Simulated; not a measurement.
**Is this YbTl₃ structure a true minimum?**

The cell was reached from a generator's guess, though it ends in a space group that the part of the Crystallography Open Database at hand lists for this formula.

All numbers below come from an electronic-structure code, DFT PBE, scalar-relativistic, plane waves, PAW. Cutoff 420 eV; k points 8×8×8 on the computed 4-atom cell (Γ-centred); Gaussian smearing, width 0.10 eV; no spin polarisation.

The cell below (4 atoms, space group Pm-3m (No. 221)) is relaxed within its symmetry.

```
Yb Tl
1.0
     4.84391    0.00000    0.00000
     0.00000    4.84391    0.00000
     0.00000    0.00000    4.84391
Yb Tl
1 3
Cartesian
  0.0000 0.0000 0.0000
  0.0000 2.4220 2.4220
  2.4220 0.0000 2.4220
  2.4220 2.4220 0.0000
```

For the test a repeat of it with 8 atoms (edges 4.84, 4.84, 9.69 Å) was strained at random (σ = 1.5 % a component), the atoms were moved at random (σ = 0.10 Å), and all was relaxed again on a coarse 4×4×2 mesh (in the run’s order of axes) with 0.20 eV smearing, with no symmetry imposed.

Spin–orbit coupling, which can matter for Tl, is left out. The 4f shell of Yb is treated without a Hubbard U. Trial moments died out on the coarse mesh, so the last step has no spin; another magnetic start might hold.

Task: Is the structure stable against such a distortion?

Result: It returns, within 1 meV/atom of the unmoved cell on that mesh and with the same symmetry when read at 0.1 Å (P-1 at 0.01 Å, so small strains and shifts remain). No instability shows in this cell; modes of other wave vectors, which need another repeat, aren't tested.

Wall-clock times with 4 to 8 atoms in the input, where recorded: PBE single point (2 runs), 13 to 16 s each; PBE cell relaxation (3 runs), 32 s to 3 min each. They ran on one thread of Arm Neoverse V1. Launch command: `dft run input.yaml --threads 1 --pin off --max-ram 2560MiB --backend cpu --events-out ev --progress --plain --runs-dir out`. Each time covers all that its run computed. The hosts were shared, and the program was a development build.
